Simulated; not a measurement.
Method: DFT PBE, scalar-relativistic, plane waves, PAW. Cutoff 420 eV, Γ-centred meshes of about 0.25 Å⁻¹ or finer for metals and 0.3 Å⁻¹ for insulators (2π included), Gaussian smearing. Collinear spin where magnetic atoms keep a moment.

These are static total energies at zero pressure.

Two forms of MnH₄ were relaxed alike.

1. (ferromagnetic moments up to 1.8 μB)

```yaml
crystal:
  lattice:
    - [2.23551, -1.29168, 0.00000]
    - [2.23551, 1.29168, 0.00000]
    - [-0.78263, 0.00000, 8.57827]
  atoms:
    - { symbol: Mn, position: [0.00000, 0.00000, 0.00000] }
    - { symbol: H, position: [0.64724, 0.64724, 0.88967] }
    - { symbol: H, position: [0.06972, 0.06972, 0.52743] }
    - { symbol: H, position: [0.93028, 0.93028, 0.47257] }
    - { symbol: H, position: [0.35276, 0.35276, 0.11033] }
```

2. (ferromagnetic moments up to 1.5 μB)

```yaml
crystal:
  lattice:
    - [2.64123, 0.00000, 0.00000]
    - [0.00000, 2.64123, 0.00000]
    - [0.00000, 0.00000, 5.33277]
  atoms:
    - { symbol: Mn, position: [0.50000, 0.50000, 0.00000] }
    - { symbol: H, position: [0.50000, 0.00000, 0.80068] }
    - { symbol: H, position: [0.00000, 0.50000, 0.19932] }
    - { symbol: H, position: [0.50000, 0.00000, 0.19932] }
    - { symbol: H, position: [0.00000, 0.50000, 0.80068] }
```

Question: Which would you expect to be lower, and how large is the difference?

Answer: Cell 1 is lower, by 151 meV/atom. Cell 1 has space group C2/m (No. 12), 9.9 Å³/atom and no gap on its mesh; cell 2 has space group P4/mmm (No. 123), 7.4 Å³/atom and no gap. Counting H atoms around Mn (those within 1.25 times the shortest such distance or 1.15 times the sum of covalent radii), cell 1 has Mn 6 and cell 2 has Mn 8. Cell 1 holds H–H pairs as short as in free H₂ molecules (shortest 0.75 Å); in cell 2 the shortest H–H distance is 1.87 Å. Both come from trial cells of a structure search.

Weakly bound directions are ill-defined at this level, which has no dispersion term (C2/m, P4/mmm), and this can change margins and order among such cells. With hydrogen, zero-point motion can shift such differences by 10 meV/atom or more. Another magnetic order may lie lower. Cells relaxed within their symmetry can be saddle points.

Run times: of two of the runs behind this (PBE cell relaxation; inputs of 5 atoms), the shorter took 28 s of wall time and the longer 53 s, on one thread of Intel Xeon Platinum 8488C (Sapphire Rapids). Launch command: `dft run input.yaml --threads 1 --pin off --max-ram 2560MiB --backend cpu --events-out ev --progress --plain --runs-dir out`. The hosts were shared with other jobs. The program was a development build.
